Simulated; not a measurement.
## Structure optimisation: bismuth, diamond

These are results of an electronic-structure code, DFT, LDA (PW92), plane waves (420 eV) with PAW, scalar-relativistic, not measurements. (PAW data from PBE, frozen cores regenerated.)

k-point mesh 8×8×8, Fermi-Dirac smearing 0.1 eV, no spin polarisation. Cell and atoms relax.

Starting structure:

```yaml
crystal:
  lattice:
    - [0.00000, 3.50330, 3.50330]
    - [3.50330, 0.00000, 3.50330]
    - [3.50330, 3.50330, 0.00000]
  atoms:
    - { symbol: Bi, position: [0.12500, 0.12500, 0.12500] }
    - { symbol: Bi, position: [0.87500, 0.87500, 0.87500] }
```

Question: What cell does the relaxation end in?

Answer: Fd-3m with a = 7.109 Å; 44.91 Å³ per atom against 43.00 at the start (4.4 %).

Question: How much energy does the relaxation gain?

Answer: 9.0 meV per atom.

The run behind this (2 atoms in its input) took 6 s of wall time on 2 threads of Arm Neoverse V1. The host was shared with other jobs. The program was a development build.
